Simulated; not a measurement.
## Structure relaxation of NaSb3

All numbers below come from an electronic-structure code, DFT PBE, scalar-relativistic, plane waves, PAW. Cutoff 420 eV, Γ-centred k mesh, Gaussian smearing, no spin polarisation in the final step.

A relaxed cell is given with its space group left out.

```
CELL_PARAMETERS angstrom
0.00000 3.80648 3.80648
3.80648 0.00000 3.80648
3.80648 3.80648 0.00000
ATOMIC_POSITIONS crystal
Na 0.00000 0.00000 0.00000
Sb 0.50000 0.50000 0.50000
Sb 0.25000 0.25000 0.25000
Sb 0.75000 0.75000 0.75000
```

The zero of energy is the elements' standard structures at the same level; no fitted shifts are applied.

(1) What space group does it have?

(2) How far does it lie from the elements in energy?

(3) Is it a metal?

## Answers

(1) Fm-3m (No. 225). Conventional cell: a = 7.613 Å. Na is coordinated by 8 Sb at 3.30 Å and 6 Sb at 3.81 Å; around Sb on Wyckoff site b (1 atom of the primitive cell) lie 8 Sb at 3.30 Å and 6 Na at 3.81 Å; around Sb on Wyckoff site c (2 atoms of the primitive cell) lie 4 Na at 3.30 Å, 4 Sb at 3.30 Å and 6 Sb at 3.81 Å.

(2) 0.05 eV/atom.

(3) Yes, bands cross the Fermi level on the 10×10×10 mesh.

The final run used a 10×10×10 mesh on its 4-atom cell and 0.10 eV smearing. The k mesh leaves about 4 meV/atom of noise in metals. Spin–orbit coupling is left out. The cell came from a trial start, so NaSb3 may not exist in this structure.

Cost: 3 runs of about 0.69 core-minutes in all, on AMD EPYC 7R43 (Zen 3) (shared hosts).